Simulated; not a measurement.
Input

```yaml
crystal:
  lattice:
    - [0.0, 1.8776226221, 1.8776226221]
    - [1.8776226221, 0.0, 1.8776226221]
    - [1.8776226221, 1.8776226221, 0.0]
  atoms:
    - { symbol: Rh, position: [0.0, 0.0, 0.0] }
hamiltonian:
  xc: lda
  pseudopotentials:
    kind: paw_fr
    paw:
      Rh: "pseudopotentials/Rh.paw"
basis:
  ecutwfc: 420
  fft_grid_basis: typed
kpoints:
  mp_grid: { grid: [14, 14, 14], shift: [0, 0, 0] }
magnetization:
  noncollinear: true
  spin_orbit: true
scf:
  occupations: { method: fermi_dirac, width: 0.1 }
```

Terminal output

```
Warning: the record states the generating functional pbe (its physics header spells it `PBE`), which answers neither for hamiltonian.xc's functional nor for the lda family's — results may be inconsistent (PPs are generated against a specific XC)
Engine: dft, x86_64-unknown-linux-gnu
Pseudopotentials: kind: paw_fr
Pseudopotential: Rh, paw_fr, valence charge 17, recommended cutoff 420 eV (normal) 
Functional definition: SPW92
  exchange = slater_x
  correlation = pw_c
non-collinear run that drives no moment, with spin-orbit: no starting moment large enough to seed its density (crystal.atoms[].spin), no starting occupations that ask for one, no magnetisation constraint and no magnetic field, so the semilocal B_xc is pinned to zero
Crystal: 1 atoms, lattice volume = 13.239 Å³
Basis set: ecut = 420 eV, 259 PW (Γ)
Bands: 26, of which v1, the nominal top of the filled ones, is band 17 counted from 1 (16 counted from 0)
Symmetry: 48 space group operations + 48 with time reversal
Magnetic group: BNS 225.117 (UNI 1619), of the structure as read, at distance tolerance 2.4e-5 Å
k-points: 104 of 2744
Projection manifold: j_resolved (fully-relativistic pseudo-atomic orbitals)
Non-local potential: Rh, projectors of the file, l = 0: 3, l = 1: 4, l = 2: 4, l = 3: 2
PAW form: soft (Blöchl's): semilocal exchange-correlation on the pseudo side does not see the compensation charge
PAW frozen core: Rh, regenerated for the run's functional, and the local potential with it (the file was generated under x = pbe(κ = 0.804, μ = 0.2195149727645171), c = pbe(β = 0.06672455060314922))
PAW one-centre angular grid: Rh, 590 points (default); XC on 64 Gauss nodes
Initial density: superposition of atomic densities (chi_scale 0.1, normalization cell)
Initial wavefunctions: pseudopotential atomic-orbital guess
Functional: x = slater, c = lda
SCF iter   1: F=—  HF=-6281.050513 eV  |F-HF|=—  |Δ(HF+E_count)|=         —  Δρ=1.29e-1  dr2=1.97e0  dr2_m=0.00e0 (ungated)  ethr=3.10e-3  |M|=0.00e0 ∫|m|=0.00e0 μB  |m|>n=0.0e0 m-floor=0.0e0 τ_xc=0.0e0  β_m=0.30  ⟨swp⟩=6.5  Hψ=6728  notcnv=0  defer=50
SCF iter   2: F=—  HF=-6280.472200 eV  |F-HF|=—  |Δ(HF+E_count)|=   5.78e-1  Δρ=4.39e-2  dr2=1.54e-1  dr2_m=0.00e0 (ungated)  ethr=3.10e-3  |M|=0.00e0 ∫|m|=0.00e0 μB  |m|>n=0.0e0 m-floor=0.0e0 τ_xc=0.0e0  β_m=0.35  ⟨swp⟩=2.4  Hψ=2736  notcnv=0  defer=276
SCF iter   3: F=—  HF=-6280.426312 eV  |F-HF|=—  |Δ(HF+E_count)|=   4.59e-2  Δρ=1.96e-2  dr2=1.26e-2  dr2_m=0.00e0 (ungated)  ethr=9.03e-4  |M|=0.00e0 ∫|m|=0.00e0 μB  |m|>n=0.0e0 m-floor=0.0e0 τ_xc=0.0e0  β_m=0.61  ⟨swp⟩=2.2  Hψ=2029  notcnv=0  defer=276
SCF iter   4: F=—  HF=-6280.421077 eV  |F-HF|=—  |Δ(HF+E_count)|=   5.24e-3  Δρ=9.80e-4  dr2=9.50e-5  dr2_m=0.00e0 (ungated)  ethr=7.38e-5  |M|=0.00e0 ∫|m|=0.00e0 μB  |m|>n=0.0e0 m-floor=0.0e0 τ_xc=0.0e0  β_m=0.80  ⟨swp⟩=2.1  Hψ=2158  notcnv=0  defer=276
SCF iter   5: F=—  HF=-6280.421053 eV  |F-HF|=—  |Δ(HF+E_count)|=   2.39e-5  Δρ=1.40e-4  dr2=1.71e-6  dr2_m=0.00e0 (ungated)  ethr=5.59e-7  |M|=0.00e0 ∫|m|=0.00e0 μB  |m|>n=0.0e0 m-floor=0.0e0 τ_xc=0.0e0  β_m=0.87  ⟨swp⟩=2.6  Hψ=2044  notcnv=0  defer=276
SCF iter   6: F=-6280.421053 eV  HF=-6280.421053 eV  |F-HF|=2.16e-8  |Δ(HF+E_count)|=   1.14e-7  Δρ=2.05e-5  dr2=3.69e-8  dr2_m=0.00e0 (ungated)  ethr=5.88e-10  |M|=0.00e0 ∫|m|=0.00e0 μB  |m|>n=0.0e0 m-floor=0.0e0 τ_xc=0.0e0  ⟨swp⟩=2.5  Hψ=2771  notcnv=0
SCF 1 converged in 6 iterations: F = -6280.421053 eV  dr2 = 3.69e-8
SCF converged after 6 iterations
Magnetization: |M| = 0.0000 μB,  M = (+0.0000, +0.0000, +0.0000) μB
Absolute magnetization: 0.0000 μB (∫|m|)
  site 0: m = (+0.0000, +0.0000, +0.0000) μB, |m| = 0.0000 μB  (R = 1.10 Å)
Free energy (F): -6280.421053 eV
Harris-Foulkes:  -6280.421053 eV  (|F-HF|=2.16e-8)
Internal energy: -6280.381235 eV  (E = F + TS)
E sigma→0 (E₀):  -6280.401144 eV
Entropy (-TS):   -0.039818 eV (-39.818 meV/atom)
Fermi energy:    23.180080 eV
--- Per-component energies (eV) ---
  E_band       = -74.037589
  E_kinetic    = 574.724503
  E_local      = -1521.280231  (includes V_loc(G=0)·N_el)
  E_nonlocal   = 359.334317
  E_hartree    = 532.925300
  E_xc         = -221.216233
  E_vxc        = -278.950770  (∫ρ·V_xc dr)
  E_paw        = -3465.062940  (= ΣΔE_a)
  E_vpaw       = -273.707983  (= ΣTr[D̂ρ^β])
  E_aug_tail   = 0.000717  (compensation charges beyond the density's cutoff)
  E_ewald      = -2540.432251
  E_core_change = 0.625583  (= ΣΔE_core)
  E_smearing   = -0.039818  (= −TS)
  E_closure    = 0.000000  (closes the sum)
  Σ components = -6280.421053   (vs F -6280.421053, Δ=0.00e0)
```

A run of the calculation behind this took 0.78 s (wall time) on 4 threads (processor not recorded). The program was a development build.
